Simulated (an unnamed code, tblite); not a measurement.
## A script for SrCa2S3 (GFN2-xTB)

These are simulated results from tblite 0.8.0, not measurements. The cell was built from a prototype and was relaxed with r2SCAN in plane waves (unnamed code). It may be hypothetical. All runs are without spin polarisation.

It is tetragonal, I4/mmm (No. 139); conventional cell a = 4.123 Å, c = 17.427 Å, 24.69 Å³ an atom. Ca is surrounded by 6 S at 2.82–2.93 Å; S is surrounded by 5 Ca at 2.82–2.92 Å and 1 Sr at 2.97 Å; S is surrounded by 4 Sr at 2.92 Å and 2 Ca at 2.93 Å; Sr is surrounded by 6 S at 2.92–2.97 Å.

tblite solves periodic systems at the zone centre alone, so the script builds a cluster of 2×2×1 conventional cells (48 atoms), which folds in a coarse mesh of k points.

Input script:

```python
import json
from ase import Atoms
from ase.build import make_supercell
from ase.units import Bohr, GPa, Hartree
from tblite.interface import Calculator

atoms = Atoms(['Ca', 'S', 'Ca', 'S', 'Sr', 'S'],
              cell=[[-2.06144284, 2.06144284, 8.7135216], [2.06144284, -2.06144284, 8.7135216], [2.06144284, 2.06144284, -8.7135216]],
              scaled_positions=[[0.831865281, 0.831865281, 0.0], [0.670268717, 0.670268717, 0.0], [0.168134719, 0.168134719, 0.0], [0.0, 0.0, 0.0], [0.5, 0.5, 0.0], [0.329731283, 0.329731283, 0.0]],
              pbc=True)
cluster = make_supercell(atoms, [[0, 2, 2], [2, 0, 2], [1, 1, 0]])
calc = Calculator('GFN2-xTB', cluster.numbers, cluster.positions / Bohr, lattice=cluster.cell[:] / Bohr, periodic=cluster.pbc)
calc.set('temperature', 0.02 / Hartree)
calc.set('max-iter', 150)
res = calc.singlepoint()
levels = res.get('orbital-energies') * Hartree
nv = round(res.get('orbital-occupations').sum() / 2)
cells = len(cluster) // len(atoms)
out = {'energy_per_cell': res.get('energy') * Hartree / cells, 'homo': levels[nv - 1], 'lumo': levels[nv],
       'stress': (-res.get('virial') * Hartree / cluster.get_volume() / GPa).tolist(), 'charges': res.get('charges')[:len(atoms)].tolist(), 'electrons': 2 * nv / cells}
json.dump(out, open('results.json', 'w'))
for key, value in out.items():
    print(key, value)
```

Command: `python run.py`.

What it printed:

```
------------------------------------------------------------
  cycle        total energy    energy error   density error
------------------------------------------------------------
      1     -81.61639105933  -8.1728140E+01   6.6745572E-01
      2     -88.79586155953  -7.1794705E+00   8.4863849E-01
      3     -90.93555534779  -2.1396938E+00   2.5005050E-01
      4     -90.79438054891   1.4117480E-01   4.8430118E-01
      5     -91.62017002033  -8.2578947E-01   2.0744584E-01
      6     -91.71920904070  -9.9039020E-02   8.9599530E-02
      7     -91.64169543055   7.7513610E-02   8.0452303E-02
      8     -91.50975322445   1.3194221E-01   6.4170783E-02
      9     -91.72035358332  -2.1060036E-01   3.6978017E-02
     10     -91.72313310027  -2.7795169E-03   3.3157107E-02
     11     -91.70509957273   1.8033528E-02   3.4304731E-02
     12     -91.57266179027   1.3243778E-01   4.0076724E-02
     13     -91.67685683736  -1.0419505E-01   1.9738214E-02
     14     -91.72303169690  -4.6174860E-02   1.5709934E-02
     15     -91.72577280759  -2.7411107E-03   1.2759907E-02
     16     -91.72812631463  -2.3535070E-03   1.1225535E-02
     17     -91.72943436063  -1.3080460E-03   1.1618687E-02
     18     -91.73041339584  -9.7903521E-04   1.1450343E-02
     19     -91.73128517319  -8.7177735E-04   1.0405435E-02
     20     -91.73224610840  -9.6093520E-04   8.5879189E-03
     21     -91.73224770383  -1.5954300E-06   8.5557266E-03
     22     -91.73234438294  -9.6679115E-05   8.5672996E-03
     23     -91.73263267106  -2.8828812E-04   8.6862875E-03
     24     -91.73366126632  -1.0285953E-03   7.3524865E-03
     25     -91.73507773562  -1.4164693E-03   3.8975565E-03
     26     -91.73574683162  -6.6909600E-04   2.3749747E-03
     27     -91.73611161981  -3.6478819E-04   1.6925629E-03
     28     -91.73612482030  -1.3200488E-05   1.7407492E-03
     29     -91.73615173406  -2.6913764E-05   1.5485818E-03
     30     -91.73618640267  -3.4668608E-05   1.2586906E-03
     31     -91.73619413367  -7.7309979E-06   1.1769573E-03
     32     -91.73623977873  -4.5645062E-05   4.2351976E-04
     33     -91.73623996363  -1.8489496E-07   3.6917301E-04
     34     -91.73623046749   9.4961354E-06   4.9306914E-04
     35     -91.73620853364   2.1933852E-05   7.7089309E-04
     36     -91.73622354822  -1.5014580E-05   5.4170917E-04
     37     -91.73623650171  -1.2953488E-05   3.3786961E-04
     38     -91.73623518585   1.3158616E-06   3.4582722E-04
     39     -91.73624180570  -6.6198579E-06   9.1893502E-05
     40     -91.73624111745   6.8825443E-07   1.1398248E-04
     41     -91.73624157855  -4.6110397E-07   9.5523910E-05
     42     -91.73624228043  -7.0187954E-07   6.5235591E-05
     43     -91.73624245177  -1.7133316E-07   6.4421048E-05
     44     -91.73624255579  -1.0402876E-07   5.1620745E-05
     45     -91.73624247840   7.7397743E-08   5.3091579E-05
     46     -91.73624276560  -2.8720419E-07   1.0351383E-05
------------------------------------------------------------

energy_per_cell -312.0337892899784
homo -10.873348403787992
lumo -10.81003388797147
stress [[1.844375836198202, 2.659947308682856e-07, -1.0398319166091231e-06], [2.6599473076659856e-07, 1.844375836210576, -1.039834356024416e-06], [-1.03983191658278e-06, -1.039834355995273e-06, -2.993269242083337]]
charges [0.6759823250424599, -0.6777075321280894, 0.6759786846248976, -0.701722933362564, 0.7051433059488237, -0.6776768684607164]
electrons 24.0
```

The cycle table is in hartree for the whole cluster, and the lines after it are in eV (the energy for one cell). The printed stress is in GPa and positive in compression, and the pressure is its mean diagonal.

GFN2-xTB gives a gap of 0.06 eV. On the same cell, plane-wave PBE (unnamed code, 8×8×8 k points and the special points) gives a gap of 2.41 eV and r2SCAN a gap of 2.84 eV; on shared hosts these took about 17 and 33 core-seconds on the 6-atom cell. Semilocal gaps usually lie below measured ones. This method closes a gap that PBE finds, a failure in kind.

The same script was run on cells scaled at fixed shape and fractional coordinates:

```json
{"volume (Å³/atom)": "21.72", "energy (meV/atom)": "33.0", "pressure (GPa, positive in compression)": "4.02", "gap (eV)": "0.87"}
{"volume (Å³/atom)": "23.20", "energy (meV/atom)": "7.5", "pressure (GPa, positive in compression)": "1.56", "gap (eV)": "0.35"}
{"volume (Å³/atom)": "24.69", "energy (meV/atom)": "0.0", "pressure (GPa, positive in compression)": "0.23", "gap (eV)": "0.06"}
{"volume (Å³/atom)": "26.17", "energy (meV/atom)": "1.0", "pressure (GPa, positive in compression)": "-0.47", "gap (eV)": "0.00"}
{"volume (Å³/atom)": "27.65", "energy (meV/atom)": "9.6", "pressure (GPa, positive in compression)": "-1.40", "gap (eV)": "0.00"}
```

The pressure crosses zero near 25.2 Å³/atom, but the curve is too rough for a fit.

xTB was fitted mostly to molecules, and a small cluster samples few k points, so gaps, pressures and kinks along a curve can be far from a solid's.

The runs are scalar-relativistic, without spin-orbit coupling.
